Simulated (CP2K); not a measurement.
## TiAs under changes of volume

One of the cells (23.927 Å³/atom); the others are scaled copies at fixed shape and fractional positions:

```
CELL_PARAMETERS angstrom
4.07516 0.00000 0.00000
2.03758 3.52919 0.00000
2.03758 1.17640 3.32735
ATOMIC_POSITIONS crystal
Ti 0.00000 0.00000 0.00000
As 0.75000 0.75000 0.75000
```

The cell was built by a generator and needn't be a form met in nature.

```yaml
Program: CP2K 2026.2
Functional: LDA
Potentials_or_basis: GTH_POTENTIALS Ti GTH-PADE-q12, As GTH-PADE-q5; TZVP-MOLOPT-PBE-GTH basis
Density_cutoff: 6123 eV
k_mesh: 8 × 8 × 8
Occupations: fermi-dirac, width 0.01 eV
Spin: no spin polarisation
```

```tsv
volume (Å³/atom)	energy over the lowest point (meV/atom)	pressure (GPa)
22.491	0.00	-0.2
22.970	3.16	-1.9
23.448	11.24	-3.5
23.927	23.73	-4.9
24.405	40.17	-6.1
24.884	?	?
25.363	83.35	-8.3
```

Question: What does the run at 24.884 Å³/atom give?

Answer: Energy over the lowest point 60.17 meV/atom; pressure -7.2 GPa.

Worked out: A Birch-Murnaghan fit of order 3 (a polynomial in V^(-2/3)) to the other rows has its minimum at 22.45 Å³/atom, just outside them, with B0 = V·E''(V) = 87 GPa and B' = 4.2. It gives 60.17 meV/atom at 24.884 Å³/atom, against the run's 60.17, and -dE/dV = -7.2 GPa, against -7.2.

Energies are extrapolated to zero smearing.

Caveats: the basis of atomic orbitals isn't converged, which shifts pressures, moduli and gaps.

Timing: 7 timed runs behind this (LDA single point; inputs of 2 atoms) took 44 to 61 s of wall time each (median 50 s), on one thread of AMD EPYC 7R43 (Zen 3). Launch command: `OMP_NUM_THREADS=1 cp2k.psmp -i tias_eos.inp -o tias_eos.out`. The hosts were shared with other jobs.
